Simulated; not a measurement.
Molecular dynamics on a 2×2×2 supercell (16 atoms) of LaN (zincblende), relaxed with r2SCAN. Forces come from PBEsol: constant energy and volume (NVE), velocities drawn at 300 K, steps of 2 fs. Classical nuclei, no spin polarisation; a few dozen steps show the first response, not equilibrium. The structure comes from a prototype and may be hypothetical.

```yaml
crystal:
  lattice:
    - [0.0, 5.6047689224, 5.6047689224]
    - [5.6047689224, 0.0, 5.6047689224]
    - [5.6047689224, 5.6047689224, 0.0]
  atoms:
    - { symbol: La, position: [0.0, 0.0, 0.0] }
    - { symbol: "N", position: [0.125, 0.125, 0.125] }
    - { symbol: La, position: [0.0, 0.0, 0.5] }
    - { symbol: "N", position: [0.125, 0.125, 0.625] }
    - { symbol: La, position: [0.0, 0.5, 0.0] }
    - { symbol: "N", position: [0.125, 0.625, 0.125] }
    - { symbol: La, position: [0.0, 0.5, 0.5] }
    - { symbol: "N", position: [0.125, 0.625, 0.625] }
    - { symbol: La, position: [0.5, 0.0, 0.0] }
    - { symbol: "N", position: [0.625, 0.125, 0.125] }
    - { symbol: La, position: [0.5, 0.0, 0.5] }
    - { symbol: "N", position: [0.625, 0.125, 0.625] }
    - { symbol: La, position: [0.5, 0.5, 0.0] }
    - { symbol: "N", position: [0.625, 0.625, 0.125] }
    - { symbol: La, position: [0.5, 0.5, 0.5] }
    - { symbol: "N", position: [0.625, 0.625, 0.625] }
kpoints:
  mp_grid: { grid: [2, 2, 2] }
hamiltonian:
  xc: pbesol
scf:
  occupations: { method: fermi_dirac, width: 0.026 }
md:
  ensemble: nve
  temperature: 300
  timestep: 2.0
  n_steps: 30
  initial_velocities: maxwell_boltzmann
  seed: 8795
```

Run as `dft run input.yaml --threads 4 --pin off --max-ram 3686MiB --backend cpu --events-out ev --progress --plain --runs-dir out`. Wall time 2.5 min on 4 threads of Arm Neoverse N1 (shared host); peak host memory 1.2 GiB.

Problem. How do temperature and energy develop?

Solution. The temperature starts at 300 K, is lowest at step 14 (129 K, 28 fs) and ends at 154 K. The atoms start on their lattice sites with kinetic energy alone, so much of it first passes into potential energy. The conserved energy stays within 0.08 meV an atom. By the last step the atoms have moved 0.10 Å in the root mean square, the drift of the whole cell taken out, 0.14 Å at most.

| step | t (fs) | T (K) | free energy F from step 0 (meV/atom) | kinetic energy (meV/atom) | largest force (eV/Å) |
| --- | --- | --- | --- | --- | --- |
| 0 | 0 | 300 | 0.0 | 36.4 | 0.00 |
| 1 | 2 | 297 | 0.4 | 36.0 | 0.21 |
| 2 | 4 | 287 | 1.6 | 34.8 | 0.40 |
| 3 | 6 | 272 | 3.4 | 33.0 | 0.58 |
| 4 | 8 | 254 | 5.6 | 30.8 | 0.73 |
| 5 | 10 | 233 | 8.2 | 28.2 | 0.86 |
| 6 | 12 | 212 | 10.8 | 25.6 | 0.96 |
| 7 | 14 | 191 | 13.3 | 23.1 | 1.04 |
| 8 | 16 | 172 | 15.5 | 20.9 | 1.09 |
| 9 | 18 | 157 | 17.4 | 19.0 | 1.13 |
| 10 | 20 | 145 | 18.9 | 17.5 | 1.14 |
| 11 | 22 | 136 | 19.9 | 16.5 | 1.18 |
| 12 | 24 | 131 | 20.5 | 15.9 | 1.24 |
| 13 | 26 | 129 | 20.8 | 15.6 | 1.28 |
| 14 | 28 | 129 | 20.8 | 15.6 | 1.31 |
| 15 | 30 | 129 | 20.7 | 15.7 | 1.33 |
| 16 | 32 | 130 | 20.6 | 15.8 | 1.34 |
| 17 | 34 | 131 | 20.5 | 15.9 | 1.34 |
| 18 | 36 | 132 | 20.4 | 16.0 | 1.34 |
| 19 | 38 | 132 | 20.4 | 16.0 | 1.33 |
| 20 | 40 | 131 | 20.5 | 15.9 | 1.31 |
| 21 | 42 | 131 | 20.6 | 15.9 | 1.29 |
| 22 | 44 | 131 | 20.6 | 15.8 | 1.27 |
| 23 | 46 | 131 | 20.5 | 15.9 | 1.25 |
| 24 | 48 | 133 | 20.3 | 16.1 | 1.22 |
| 25 | 50 | 136 | 20.0 | 16.5 | 1.19 |
| 26 | 52 | 139 | 19.5 | 16.9 | 1.16 |
| 27 | 54 | 144 | 19.0 | 17.4 | 1.13 |
| 28 | 56 | 148 | 18.5 | 17.9 | 1.09 |
| 29 | 58 | 151 | 18.0 | 18.4 | 1.06 |
| 30 | 60 | 154 | 17.7 | 18.6 | 1.02 |

Positions (Å) and forces (eV/Å) at step 30:
```
La  -0.097   0.050  -0.058     0.366  -0.307   0.436
N    1.357   1.335   1.432    -0.225  -0.253   0.335
La   2.767   2.679   0.046     0.252   0.798   0.206
N    4.135   4.201   1.347     0.138   0.271   0.257
La   2.856  -0.029   2.830    -0.323  -0.016  -0.468
N    4.197   1.497   4.127    -0.124  -0.070   0.087
La   5.627   2.874   2.756    -0.078  -0.318  -0.130
N    7.101   4.124   4.230    -0.150   0.251  -0.317
La  -0.026   2.793   2.836     0.504   0.365  -0.316
N    1.394   4.304   4.194    -0.050  -0.319   0.136
La   2.848   5.679   2.892    -0.375  -0.488  -0.809
N    4.293   7.054   4.286    -0.141  -0.268  -0.283
La   2.790   2.801   5.566    -0.163   0.321   0.206
N    4.244   4.204   6.938    -0.276  -0.221   0.182
La   5.643   5.565   5.554     0.448   0.021   0.708
N    7.004   6.973   7.050     0.197   0.234  -0.229
```
